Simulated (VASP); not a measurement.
# RuS₂: convergence, equation of state

RuS₂, Pa-3 (no. 205), 12 atoms in the cell. PBEsol; PAW potentials Ru_pv, S (PBE set). VASP 6.6.1.

Wanted: equilibrium volume within 0.05 %; bulk modulus within 0.4 %.

What the run is for: equation of state.

Caution: the series after EDIFF ran at its loose choice, so their scatter is partly unfinished convergence.

The series start from Plane-wave cutoff (eV): 340; k-point mesh: 4 × 4 × 4; Volumes: 5 from 0.92 to 1.08; Precision mode (PREC): Accurate; Electronic threshold (eV): 1e-6; Aspherical gradient terms in the spheres (LASPH): yes; Start of each volume: each volume from scratch. Each series keeps the choices made before it, and each single choice may use up half of a tolerance. Times cover all steps of a run.

## Plane-wave cutoff (eV)

| Plane-wave cutoff (eV) | Equilibrium volume (Å³/atom) | Bulk modulus (GPa) |
|---|---|---|
| 210 | 14.41 | 184.5 |
| 260 | 14.51 | 196.8 |
| 300 | 14.49 | 195.7 |
| 340 | 14.48 | 196.1 |
| 390 | 14.48 | 196.3 |
| 460 | 14.48 | 196.3 |
| 550 | 14.48 | 196.2 |
| 690 (reference) | 14.48 | 196.4 |

Chosen: 340, the loosest value from which every tighter one stays within half of the tolerance.

## k-point mesh

| k-point mesh | Equilibrium volume (Å³/atom) | Bulk modulus (GPa) | Time (s) |
|---|---|---|---|
| 2 × 2 × 2 | 14.51 | 193.3 | 29 |
| 3 × 3 × 3 | 14.48 | 195.3 | 32 |
| 4 × 4 × 4 | 14.48 | 196.1 | 70 |
| 5 × 5 × 5 | 14.48 | 196.1 | 72 |
| 6 × 6 × 6 (reference) | 14.48 | 196 | 113 |

Chosen: 4 × 4 × 4.

## Volumes

| Volumes | Equilibrium volume (Å³/atom) | Bulk modulus (GPa) | Time (s) |
|---|---|---|---|
| 5 from 0.88 to 1.12 | 14.48 | 195.8 | 58 |
| 5 from 0.92 to 1.08 | 14.48 | 196.1 | 70 |
| 7 from 0.91 to 1.09 (reference) | 14.48 | 195.9 | 94 |

Chosen: 5 from 0.88 to 1.12.

## Precision mode (PREC)

| Precision mode (PREC) | Equilibrium volume (Å³/atom) | Bulk modulus (GPa) | Time (s) |
|---|---|---|---|
| SingleN | 14.49 | 196.3 | 41 |
| Normal | 14.48 | 195.8 | 47 |
| Accurate (reference) | 14.48 | 195.8 | 58 |

Chosen: Normal.

## Electronic threshold (eV)

| Electronic threshold (eV) | Equilibrium volume (Å³/atom) | Bulk modulus (GPa) | Time (s) |
|---|---|---|---|
| 0.001 | 14.48 | 195.9 | 32 |
| 0.0001 | 14.48 | 195.8 | 43 |
| 1e-5 | 14.48 | 195.8 | 53 |
| 1e-6 | 14.48 | 195.8 | 47 |
| 1e-7 (reference) | 14.48 | 195.8 | 52 |

Chosen: 0.001.

## Aspherical gradient terms in the spheres (LASPH)

| Aspherical gradient terms in the spheres (LASPH) | Equilibrium volume (Å³/atom) | Bulk modulus (GPa) | Time (s) |
|---|---|---|---|
| yes | 14.48 | 195.9 | 32 |
| no | 14.48 | 195.9 | 31 |

Chosen: yes; no other choice that stays within half of the tolerance saves 30 % of the time.

## Start of each volume

| Start of each volume | Equilibrium volume (Å³/atom) | Bulk modulus (GPa) | Time (s) |
|---|---|---|---|
| each volume from scratch | 14.48 | 195.9 | 32 |
| orbitals of the volume before (WAVECAR) | 14.48 | 195.8 | 29 |

Chosen: each volume from scratch.

## All choices together

| Input | Equilibrium volume (Å³/atom) | Bulk modulus (GPa) | Time (s) |
|---|---|---|---|
| the program's defaults (naive) | 14.51 | 199.8 | 9.7 |
| chosen settings | 14.48 | 195.9 | 32 |
| reference settings throughout | 14.48 | 196.3 | 568 |

The tolerance is met.

## The input

INCAR:
```
SYSTEM = RuS2
GGA = PS
ISMEAR = 0
SIGMA = 0.03
LWAVE = .FALSE.
LCHARG = .FALSE.
ISIF = 2
NSW = 0
PREC = Normal
LASPH = .TRUE.
LREAL = .FALSE.
ALGO = Normal
EDIFF = 0.001
NELM = 120
GGA_COMPAT = .FALSE.
ENCUT = 340
EFERMI = MIDGAP
KPAR = 4
```

KPOINTS:
```
Automatic mesh
0
Gamma
  4 4 4
  0 0 0
```

POSCAR.step1:
```
RuS2
1.0
    5.3765480500      0.0000000000      0.0000000000
    0.0000000000      5.3765480500      0.0000000000
    0.0000000000      0.0000000000      5.3765480500
Ru S
4 8
Direct
    0.0000000000      0.5000000000      0.5000000000
    0.5000000000      0.5000000000      0.0000000000
    0.5000000000      0.0000000000      0.5000000000
    0.0000000000      0.0000000000      0.0000000000
    0.3883100000      0.1116900000      0.8883100000
    0.1116900000      0.8883100000      0.3883100000
    0.8883100000      0.3883100000      0.1116900000
    0.6116900000      0.6116900000      0.6116900000
    0.6116900000      0.8883100000      0.1116900000
    0.8883100000      0.1116900000      0.6116900000
    0.1116900000      0.6116900000      0.8883100000
    0.3883100000      0.3883100000      0.3883100000
```

POSCAR.step2:
```
RuS2
1.0
    5.4960658216      0.0000000000      0.0000000000
    0.0000000000      5.4960658216      0.0000000000
    0.0000000000      0.0000000000      5.4960658216
Ru S
4 8
Direct
    0.0000000000      0.5000000000      0.5000000000
    0.5000000000      0.5000000000      0.0000000000
    0.5000000000      0.0000000000      0.5000000000
    0.0000000000      0.0000000000      0.0000000000
    0.3883100000      0.1116900000      0.8883100000
    0.1116900000      0.8883100000      0.3883100000
    0.8883100000      0.3883100000      0.1116900000
    0.6116900000      0.6116900000      0.6116900000
    0.6116900000      0.8883100000      0.1116900000
    0.8883100000      0.1116900000      0.6116900000
    0.1116900000      0.6116900000      0.8883100000
    0.3883100000      0.3883100000      0.3883100000
```

POSCAR.step3:
```
RuS2
1.0
    5.6106000000      0.0000000000      0.0000000000
    0.0000000000      5.6106000000      0.0000000000
    0.0000000000      0.0000000000      5.6106000000
Ru S
4 8
Direct
    0.0000000000      0.5000000000      0.5000000000
    0.5000000000      0.5000000000      0.0000000000
    0.5000000000      0.0000000000      0.5000000000
    0.0000000000      0.0000000000      0.0000000000
    0.3883100000      0.1116900000      0.8883100000
    0.1116900000      0.8883100000      0.3883100000
    0.8883100000      0.3883100000      0.1116900000
    0.6116900000      0.6116900000      0.6116900000
    0.6116900000      0.8883100000      0.1116900000
    0.8883100000      0.1116900000      0.6116900000
    0.1116900000      0.6116900000      0.8883100000
    0.3883100000      0.3883100000      0.3883100000
```

POSCAR.step4:
```
RuS2
1.0
    5.7206397015      0.0000000000      0.0000000000
    0.0000000000      5.7206397015      0.0000000000
    0.0000000000      0.0000000000      5.7206397015
Ru S
4 8
Direct
    0.0000000000      0.5000000000      0.5000000000
    0.5000000000      0.5000000000      0.0000000000
    0.5000000000      0.0000000000      0.5000000000
    0.0000000000      0.0000000000      0.0000000000
    0.3883100000      0.1116900000      0.8883100000
    0.1116900000      0.8883100000      0.3883100000
    0.8883100000      0.3883100000      0.1116900000
    0.6116900000      0.6116900000      0.6116900000
    0.6116900000      0.8883100000      0.1116900000
    0.8883100000      0.1116900000      0.6116900000
    0.1116900000      0.6116900000      0.8883100000
    0.3883100000      0.3883100000      0.3883100000
```

POSCAR.step5:
```
RuS2
1.0
    5.8266014816      0.0000000000      0.0000000000
    0.0000000000      5.8266014816      0.0000000000
    0.0000000000      0.0000000000      5.8266014816
Ru S
4 8
Direct
    0.0000000000      0.5000000000      0.5000000000
    0.5000000000      0.5000000000      0.0000000000
    0.5000000000      0.0000000000      0.5000000000
    0.0000000000      0.0000000000      0.0000000000
    0.3883100000      0.1116900000      0.8883100000
    0.1116900000      0.8883100000      0.3883100000
    0.8883100000      0.3883100000      0.1116900000
    0.6116900000      0.6116900000      0.6116900000
    0.6116900000      0.8883100000      0.1116900000
    0.8883100000      0.1116900000      0.6116900000
    0.1116900000      0.6116900000      0.8883100000
    0.3883100000      0.3883100000      0.3883100000
```

Commands (each step's output is kept before the next begins):
```
cat potpaw_PBE.64/Ru_pv/POTCAR potpaw_PBE.64/S/POTCAR > POTCAR
cp POSCAR.step1 POSCAR
mpirun -np 4 vasp_std > vasp.out
cp POSCAR.step2 POSCAR
mpirun -np 4 vasp_std > vasp.out
cp POSCAR.step3 POSCAR
mpirun -np 4 vasp_std > vasp.out
cp POSCAR.step4 POSCAR
mpirun -np 4 vasp_std > vasp.out
cp POSCAR.step5 POSCAR
mpirun -np 4 vasp_std > vasp.out
```

Limits: Every volume keeps the cell's shape and the atoms' fractional positions, so the modulus is that of a clamped cell, stiffer than the relaxed one, above all in layered crystals.

The chosen input took VASP 6.6.1 32 s on 4 cores (Intel Xeon 6975P-C (Granite Rapids)), a shared host.

## An input that fails: cutoff far too low, on coarse grids (PREC = Low)

It runs to its end, but against the unchanged starting input it is off by 0.3 % in the equilibrium volume, 33 % in the bulk modulus.

Changes against the starting input:
```
(all steps)
- PREC = Accurate
- NELM = 120
- ENCUT = 340
+ PREC = Low
+ NELM = 71
+ ENCUT = 160
```
